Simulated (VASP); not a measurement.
A run of VASP 6.6.1 is set up as follows.

Contents of INCAR:

```
SYSTEM = MoS2
ALGO = Normal ; DIPOL = 0.5 0.5 0.500
EDIFF = 1E-6 ; ENCUT = 520
GGA = PE ; IDIPOL = 3
ISIF = 2 ; ISMEAR = 0
IVDW = 12 ; LASPH = .True.
LCHARG = .True. ; LDIPOL = .True.
LELF = .True. ; LREAL = .False.
LVACPOTAV = .True. ; LVHAR = .True.
LWAVE = .False. ; NBANDS = 20
NELM = 100 ; PREC = Accurate
SIGMA = 0.1
```

Contents of KPOINTS:

```
k-points
0
Gamma
  9 9 1
  0 0 0
```

The input POSCAR:

```
MoS2
1.0
    3.1539409610      0.0000000000      0.0000000000
   -1.5769704805      2.7313929942      0.0000000000
    0.0000000000      0.0000000000     32.0000000000
Mo S
1 2
Direct
    0.0000000000      0.0000000000      0.5000000000
    0.3333333333      0.6666666667      0.5489836936
    0.3333333333      0.6666666667      0.4510163064
```

Potentials or basis: VASP PAW PBE potentials, release 64 (Mo_sv, S).

The run is started by

```sh
$ cat potpaw_PBE.64/Mo_sv/POTCAR potpaw_PBE.64/S/POTCAR > POTCAR
$ mpirun -np 1 vasp_std > vasp.out
```

(1) What does it give for the dispersion energy per atom?

(2) What does it give for the largest force?

(3) What does it give for the band gap on the k mesh?

(4) Predict the ionisation potential of the upper face.

Answers

(1) -0.319 eV.

(2) 0.012 eV/Å.

(3) 1.78 eV, direct.

(4) 5.89 eV.

Time and hardware: the PBE+D3(BJ) single point behind this (3 atoms in its input) took 83 s on one MPI rank of Intel Xeon Platinum 8259CL (Skylake/Cascade Lake). The host was shared with other jobs.
